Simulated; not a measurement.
A run on Zn₂SeS, ordered on the wurtzite lattice (P3m1) with 4 atoms a cell left the output below. The starting cell comes from a relaxation with PBE.

Starting structure:
```
S Se Zn
1.0
     3.94546    0.00000    0.00000
    -1.97273    3.41687    0.00000
     0.00000    0.00000    6.48034
S Se Zn
1 1 2
Direct
  0.66667 0.33333 0.00096
  0.33333 0.66667 0.49795
  0.66667 0.33333 0.63693
  0.33333 0.66667 0.11416
```

Output, abridged:
```
Pseudopotential: S, paw, valence charge 6, recommended cutoff 500 eV (meta_gga)
Pseudopotential: Se, paw, valence charge 16, recommended cutoff 500 eV (meta_gga)
Pseudopotential: Zn, paw, valence charge 12, recommended cutoff 500 eV (meta_gga)
Functional definition: r2SCAN
  parameter k0 = 0.174
  parameter k1 = 0.065
  parameter a1 = 4.9479
  exchange = r2scan_x(k0 = k0, k1 = k1, a1 = a1)
  correlation = r2scan_c
Crystal: 4 atoms, lattice volume = 87.362 Å³
Basis set: ecut = 500 eV, 2237 PW (Γ)
Bands: 28, of which v1, the nominal top of the filled ones, is band 23 counted from 1 (22 counted from 0)
Symmetry: 6 space group operations
Space group: P3m1 (ITA 156)
k-points: 24 of 144 (time reversal used)
preconditioner: auto → Resta (q_TF=auto, 2.452 Å⁻¹)  ε∞=5.3  [insulator: Δε(μ)=1.974 eV  σ=0.020 eV  ℏωp=23.8 eV]
SCF 1 converged in 9 iterations: F = -13038.862771 eV  dr2 = 2.00e-8
relax step 1: F+E_penalty+E_count = -13038.86277084 eV  max|allowed force component| = 2.284e-2 eV/Å  Δτ_max = 0.0000 Å  P = -2.155 GPa  Ω = 87.362 Å³
SCF 2 converged in 7 iterations: F = -13038.880979 eV  dr2 = 2.12e-7
relax step 2: F+E_penalty+E_count = -13038.88097917 eV  max|allowed force component| = 3.197e-2 eV/Å  Δτ_max = 0.0049 Å  P = -0.590 GPa  Ω = 85.303 Å³
SCF 3 converged in 6 iterations: F = -13038.882573 eV  dr2 = 1.19e-7
relax step 3: F+E_penalty+E_count = -13038.88257308 eV  max|allowed force component| = 8.319e-3 eV/Å  Δτ_max = 0.0037 Å  P = +0.030 GPa  Ω = 84.544 Å³
SCF 4 converged in 6 iterations: F = -13038.882575 eV  dr2 = 1.33e-9
relax step 4: F+E_penalty+E_count = -13038.88257472 eV  max|allowed force component| = 1.441e-3 eV/Å  Δτ_max = 0.0007 Å  P = +0.000 GPa  Ω = 84.577 Å³
SCF 5 converged in 6 iterations: F = -13038.882123 eV  dr2 = 2.55e-11
relax step 5: F+E_penalty+E_count = -13038.88212335 eV  max|allowed force component| = 1.434e-3 eV/Å  Δτ_max = 0.0000 Å  P = -0.006 GPa  Ω = 84.577 Å³  (SCF on a basis re-selected at this cell)
Free energy (F): -13038.882123 eV
Fermi energy:    7.314007 eV
--- Forces (eV/Å), atoms counted from 1 ---
  atom   1  S       0.00000      0.00000    -0.00104
  atom   2  Se      0.00000      0.00000    -0.00062
  atom   3  Zn      0.00000      0.00000      0.00143
  atom   4  Zn      0.00000      0.00000      0.00022
--- Stress (GPa, compression-positive) ---
       -0.004264       0.000000       0.000000
        0.000000      -0.004264       0.000000
        0.000000       0.000000      -0.009352
  P = ⅓ Tr σ = -0.0060 GPa (-0.060 kbar)
--- Relaxed structure (4 steps of the walk, 4 accepted, 1 SCFs on fresh bases) ---
  F+E_penalty+E_count = -13038.88212335 eV   max|allowed force component| = 1.434e-3 eV/Å
  cell:  # Å, volume = 84.5767 Å³
    - [3.903017, 0.000000, 0.000000]
    - [-1.951508, 3.380112, 0.000000]
    - [0.000000, 0.000000, 6.410902]
  atoms:
    - { symbol: S, position: [0.666667, 0.333333, 0.000932] }
    - { symbol: Se, position: [0.333333, 0.666667, 0.497831] }
    - { symbol: Zn, position: [0.666667, 0.333333, 0.636836] }
    - { symbol: Zn, position: [0.333333, 0.666667, 0.114401] }
```

Question: Write the input file that gave this output.

Answer:
```yaml
crystal:
  # lattice and atoms as above
kpoints:
  mp_grid: { grid: [6, 6, 4] }
hamiltonian:
  xc: r2scan
scf:
  occupations: { method: fermi_dirac, width: 0.02 }
relax:
  f_tol: 0.005
  cell: {}
```
The relax steps with a changing cell volume need the relax block with cell. Not every key shows in the log; this is the file that was used.

Run as `dft run input.yaml --threads 2 --pin off --max-ram 2211MiB --backend cpu --events-out ev --progress --plain --runs-dir out`. It took 68 s on 2 threads of Intel(R) Xeon(R) Processor @ 2.50GHz (Skylake/Cascade Lake) (shared host), load about 0.9 per core; peak host memory 0.57 GiB.

Computed, not measured; no magnetism was allowed, and whether the structure is a known phase isn't checked.
